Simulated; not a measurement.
## Rb, omega (AlB2-type): geometry optimisation

Theory: DFT, RPBE, plane waves (420 eV) with PAW, scalar-relativistic. (PAW data from PBE, frozen cores regenerated.)

k-point mesh 5×5×7, Fermi-Dirac smearing 0.1 eV, no spin polarisation. Cell and atoms relax.

Starting structure:

```cif
data_structure
_symmetry_space_group_name_H-M 'P 1'
_symmetry_Int_Tables_number 1
_cell_length_a 7.8957
_cell_length_b 7.8957
_cell_length_c 4.8401
_cell_angle_alpha 90.000
_cell_angle_beta 90.000
_cell_angle_gamma 120.000
_cell_volume 261.31
loop_
_atom_site_label
_atom_site_type_symbol
_atom_site_fract_x
_atom_site_fract_y
_atom_site_fract_z
_atom_site_occupancy
Rb1 Rb 0.00000 0.00000 0.00000 1
Rb2 Rb 0.33333 0.66667 0.50000 1
Rb3 Rb 0.66667 0.33333 0.50000 1
```

**Question.** What cell does the relaxation end in?

**Answer.** P6/mmm with a = 8.369 Å, c = 5.008 Å (c/a = 0.598); 101.27 Å³ per atom against 87.10 at the start (16.3 %).

**Question.** How much energy does the relaxation gain?

**Answer.** 19.7 meV per atom.

Time and hardware: the RPBE relaxation behind this (3 atoms in its input) needed 10 s on 2 threads of Arm Neoverse V2. The host was shared, and the program was a development build.
